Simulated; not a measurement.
**Stability checks on a candidate for Hf2ZrSe6**

The cell was found from a structure generator's guess, not taken from experiment.

Level of theory: DFT PBE, scalar-relativistic, plane waves, PAW. Settings of the last relaxation (9-atom cell): 420 eV, 6×6×6 k points, Gaussian smearing of 0.02 eV, no spin polarisation.

```xyz
9
Lattice="3.2749 1.8908 6.9973 -3.2749 1.8908 6.9973 0.0000 -3.7815 6.9973" Properties=species:S:1:pos:R:3 pbc="T T T"
Zr    0.0000    0.0000   10.4960
Hf    0.0000    0.0000    3.4986
Hf    0.0000    0.0000   17.4934
Se   -2.1979    0.0000   12.0741
Se    1.0989   -1.9035   12.0741
Se    1.0990    1.9034   12.0741
Se   -1.0990   -1.9034    8.9179
Se   -1.0989    1.9035    8.9179
Se    2.1979    0.0000    8.9179
```

Energies over the elements count from the elements' standard structures at the same level, with no fitted energy shifts.

Question: These tests were run: energy against the elements; elastic tensor. What do they show?

Answer:

```tsv
test	result
energy against the elements	−1.348 eV/atom
elastic tensor	least eigenvalue 1 GPa
```

It fails none of these tests. Other phases of the system weren't compared here, so this isn't yet thermodynamic stability. Phonons away from Γ weren't computed.

Weakly bound directions are ill-defined at this level, which has no dispersion term. These runs have no spin–orbit coupling, which can matter for Hf. The reference form of Se is held partly by dispersion forces, which this level lacks. The run for the elastic tensor used a 6×6×6 k mesh.

Wall-clock times with 9 atoms in the input, where recorded: PBE single point, 1.8 s; PBE cell relaxation (2 runs), 21 to 25 s each; PBE elastic-constant run, 11 min. They ran on 4 threads of Intel Xeon 6975P-C (Granite Rapids). Launch command: `dft run input.yaml --threads 4 --pin off --max-ram 8192MiB --backend cpu --events-out ev --progress --plain --runs-dir out`. The times give a sense of scale, and aren't a controlled comparison. The hosts were shared, and the program was a development build.
